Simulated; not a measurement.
SiGe as one 4-atom ordering on the diamond lattice was relaxed with r2SCAN, strained in 2 ways (changes of length per length), its atoms relaxed again with r2SCAN, and run with HSE06 in a PAW code. No spin polarisation and no zero-point or thermal motion; the cell was built from a prototype and may be hypothetical.

Biaxial +4.55 % in x and y, z held. Input:
```yaml
crystal:
  lattice:
    - [4.1038816542, 0.0, 0.0]
    - [0.0, 4.1094304018, 0.0]
    - [0.0, 0.0, 5.5368564586]
  atoms:
    - { symbol: Si, position: [0.75, 0.0, 0.8802966928] }
    - { symbol: Si, position: [0.25, 0.0, 0.1197033072] }
    - { symbol: Ge, position: [0.25, 0.5, 0.3692007595] }
    - { symbol: Ge, position: [0.75, 0.5, 0.6307992405] }
kpoints:
  mp_grid: { grid: [4, 4, 4] }
  band_path:
    path:
      - [0.0, 0.0, 0.0]
      - [0.5, 0.0, 0.0]
      - [0.5, 0.5, 0.0]
      - [0.0, 0.5, 0.0]
      - [0.0, 0.0, 0.5]
      - [0.5, 0.0, 0.5]
      - [0.5, 0.5, 0.5]
      - [0.0, 0.5, 0.5]
    npoints: 1
hamiltonian:
  xc: hse06
scf:
  occupations: { method: fermi_dirac, width: 0.02 }
  n_extra_bands: 5
output:
  forces: true
  stress: true
  eigenvalues: true
  write_density: true
  write_potential: true
  elf: true
  volumetric_format: npy
```

Main results, then levels in eV from the Fermi energy at the points of the path (names of the unstrained zone, bands numbered from 0):
```
Crystal: 4 atoms, lattice volume = 93.377 Å³
Basis set: ecut = 420 eV, 1835 PW (Γ)
Symmetry: 8 space group operations
Space group: Pmma (ITA 51)
k-points: 27 of 64
Free energy (F): -9863.936904 eV
Fermi energy:    6.608076 eV
--- Forces (eV/Å), atoms counted from 1 ---
  atom   1  Si      0.00000      0.00000      0.02173
  atom   2  Si      0.00000      0.00000    -0.02173
  atom   3  Ge      0.00000      0.00000    -0.01280
  atom   4  Ge      0.00000      0.00000      0.01280
--- Stress (GPa, compression-positive) ---
       -7.131516       0.000000       0.000000
        0.000000      -7.115485       0.000000
        0.000000       0.000000      -4.154639
  P = ⅓ Tr σ = -6.1339 GPa (-61.339 kbar)
```
```tsv
point	band_14	band_15	band_16	band_17	band_18	band_19	band_20
Γ	-3.702	-0.620	-0.559	-0.309	0.591	0.752	1.099
X	-4.037	-4.037	-2.149	-2.149	2.055	2.055	4.877
S	-3.404	-3.404	-3.230	-3.230	0.757	0.757	1.343
Y	-4.125	-3.980	-2.457	-1.817	1.777	2.370	4.808
Z	-2.899	-2.662	-2.560	-2.289	0.725	1.165	3.092
U	-2.030	-2.030	-1.571	-1.571	0.639	0.639	3.582
R	-4.305	-4.305	-4.278	-4.278	4.857	4.857	5.048
T	-2.377	-1.638	-1.632	-1.515	0.309	0.965	3.476
```

The HSE06 gap is indirect, 0.62 eV (Γ to T), below the direct gap of 0.90 eV at Γ. The mean pressure at these positions is -6.1 GPa, compression counted positive. (The program warns that its thresholds are loose for a hybrid's stress.)

Xy shear, engineering strain (angle) -3.09 %. These blocks change:
```yaml
crystal:
  lattice:
    - [3.9252813527, -0.0606455969, 0.0]
    - [-0.0607275942, 3.9305886196, 0.0]
    - [0.0, 0.0, 5.5368564586]
  atoms:
    - { symbol: Si, position: [0.75, 0.0, 0.8799877308] }
    - { symbol: Si, position: [0.25, 0.0, 0.1200122692] }
    - { symbol: Ge, position: [0.25, 0.5, 0.3693836836] }
    - { symbol: Ge, position: [0.75, 0.5, 0.6306163164] }
scf:
  occupations: { method: fixed }
  n_extra_bands: 5
```

```
Crystal: 4 atoms, lattice volume = 85.406 Å³
Basis set: ecut = 420 eV, 1687 PW (Γ)
Symmetry: 4 space group operations
Space group: P2/c (ITA 13)
k-points: 30 of 64
Free energy (F): -9864.100017 eV
Fermi energy:    7.258078 eV
--- Forces (eV/Å), atoms counted from 1 ---
  atom   1  Si      0.00000      0.00000      0.03393
  atom   2  Si      0.00000      0.00000    -0.03393
  atom   3  Ge      0.00000      0.00000    -0.02047
  atom   4  Ge      0.00000      0.00000      0.02047
--- Stress (GPa, compression-positive) ---
        0.608385       1.485624       0.000000
        1.485624       0.644403       0.000000
        0.000000       0.000000      -0.339109
  P = ⅓ Tr σ = 0.3046 GPa (3.046 kbar)
```
```tsv
point	band_14	band_15	band_16	band_17	band_18	band_19	band_20
Γ	-3.423	-0.254	-0.158	0.000	1.078	1.226	2.440
X	-4.226	-4.226	-1.715	-1.715	2.818	2.818	5.306
S	-3.499	-3.499	-3.208	-3.208	0.841	0.841	1.508
Y	-4.313	-4.165	-2.025	-1.373	2.490	3.194	5.247
Z	-2.581	-2.332	-2.256	-1.967	1.255	1.729	3.583
U	-1.697	-1.697	-1.415	-1.415	1.371	1.371	4.048
R	-4.357	-4.357	-4.308	-4.308	4.891	4.891	5.171
T	-1.982	-1.621	-1.435	-1.143	0.955	1.795	3.769
```

HSE06 gives an indirect gap of 0.84 eV, from Γ to S; the least direct gap is 1.08 eV at Γ. With the atoms held, the mean pressure is +0.3 GPa (compression positive). (The program warns that its thresholds are loose for a hybrid's stress.)

The runs are scalar-relativistic, without spin-orbit coupling.

The meshes of the hybrids are coarse, so their gaps aren't converged to the digits shown.

Of two timed runs behind this (HSE06 single point; inputs of 4 atoms), the shorter needed 44 s of wall time and the longer 47 s, on 4 threads (processor not recorded). Launch command: `dft run input.yaml --threads 4 --pin off --max-ram 3686MiB --backend cpu --events-out ev --progress --plain --runs-dir out`. The program was a development build.
